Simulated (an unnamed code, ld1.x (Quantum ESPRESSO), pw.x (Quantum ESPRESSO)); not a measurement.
**Hf: does the ultrasoft potential hold in the solid?**

* Element: Hf (Z = 72)
* Generator: ld1.x (Quantum ESPRESSO) 7.5
* Type: ultrasoft
* Functional: LDA (PW92)
* Relativity: scalar-relativistic
* Frozen core: [Xe] 4f14
* Valence charge: 4
* Reference configuration: 5d2 6s0 6p0 (charge +2)
* Partial waves: 6s (bound, empty): rcut 1.80, rcutus 2.15 bohr; 6s channel at -0.8 Ry: rcut 1.80, rcutus 2.15 bohr; 6p (bound, empty): rcut 2.65, rcutus 3.00 bohr; 6p channel at 1.8 Ry: rcut 2.65, rcutus 3.00 bohr; 5d (bound): rcut 2.15, rcutus 2.50 bohr; 5d channel at 2.05 Ry: rcut 2.15, rcutus 2.50 bohr
* Local potential: all-electron potential smoothed inside 1.80 bohr (lloc = -1)
* Core correction: none
* Augmentation charge: PSQ, inside the norm-conserving radii

Atomic tests: configuration tests: test run stopped at test 6 of 9 (negative rho), 3 before it not solved; lowest eigenvalue of the overlap operator: -0.01 (s channel); it is negative, so in a basis up to 400 Ry S is not positive definite; density cutoff estimated by the generator: 113 Ry.

Crystal test: fcc Hf in pw.x 7.5, no spin, 13³ k-points, Fermi–Dirac smearing 0.01 Ry, cutoffs 40/320 Ry. The lattice is a test structure that the element need not adopt, and mesh and smearing are coarse.

pw.x input:

```
&control
  calculation='scf', prefix='x', pseudo_dir='./', outdir='./tmp', tstress=.true., disk_io='low'
/
&system
  ibrav=0, nat=1, ntyp=1, ecutwfc=40, ecutrho=320, nbnd=9,
  occupations='smearing', smearing='fd', degauss=0.01
/
&electrons
  conv_thr=1e-09, mixing_beta=0.4, electron_maxstep=70
/
ATOMIC_SPECIES
Hf 1.0 Hf.UPF
CELL_PARAMETERS angstrom
  0.00000000 2.18124554 2.18124554
  2.18124554 0.00000000 2.18124554
  2.18124554 2.18124554 0.00000000
ATOMIC_POSITIONS crystal
Hf 0.0000 0.0000 0.0000
K_POINTS automatic
13 13 13 0 0 0
```

```bash
pw.x < Hf.scf.in > Hf.scf.out
```

How does the run end?

It converges; the pressure is -13.94 GPa against 0.36 GPa from all-electron LAPW. This is a poor potential for the solid. The ghost test of this file was not conclusive. Its overlap operator is not positive definite. Atomic configuration tests: test run stopped at test 6 of 9 (negative rho), 3 before it not solved. The logarithmic derivative shows an extra or strongly shifted pseudo pole above the reference energy (p near 0.24 Ry). The log shows:

```
     estimated scf accuracy    <       0.17086688 Ry
     iteration #  3     ecut=    40.00 Ry     beta= 0.40
     negative rho (up, down):  1.374E-01 0.000E+00
     total energy              =      -6.38152532 Ry
     estimated scf accuracy    <       0.00243310 Ry
     iteration #  4     ecut=    40.00 Ry     beta= 0.40
     c_bands:  1 eigenvalues not converged
     c_bands:  1 eigenvalues not converged
     c_bands:  1 eigenvalues not converged
     c_bands:  1 eigenvalues not converged
     negative rho (up, down):  1.286E-01 0.000E+00
     total energy              =      -6.41536327 Ry
     estimated scf accuracy    <       0.00409227 Ry
     [... 6 iterations left out ...]
     iteration # 11     ecut=    40.00 Ry     beta= 0.40
     negative rho (up, down):  1.253E-01 0.000E+00
     total energy              =      -6.41564179 Ry
     estimated scf accuracy    <       0.00000039 Ry
     iteration # 12     ecut=    40.00 Ry     beta= 0.40
     negative rho (up, down):  1.254E-01 0.000E+00
     total energy              =      -6.41564198 Ry
     estimated scf accuracy    <       0.00000003 Ry
     iteration # 13     ecut=    40.00 Ry     beta= 0.40
     negative rho (up, down):  1.253E-01 0.000E+00
     total energy              =      -6.41564200 Ry
     estimated scf accuracy    <       0.00000001 Ry
     iteration # 14     ecut=    40.00 Ry     beta= 0.40
     negative rho (up, down):  1.253E-01 0.000E+00
     the Fermi energy is     8.5193 ev
!    total energy              =      -6.41564200 Ry
     estimated scf accuracy    <          8.0E-10 Ry
     smearing contrib. (-TS)   =      -0.00577699 Ry
     The total energy is F=E-TS. E is the sum of the following terms:
     one-electron contribution =       4.70045510 Ry
     hartree contribution      =       0.10321891 Ry
     xc contribution           =      -2.31512027 Ry
     ewald contribution        =      -8.89841874 Ry
     convergence has been achieved in  14 iterations
          total   stress  (Ry/bohr**3)                   (kbar)     P=     -139.37
```

Time and hardware: one of the runs behind this took 2.5 s (wall time) on one thread of Arm Neoverse V1. The machine was shared with other jobs.
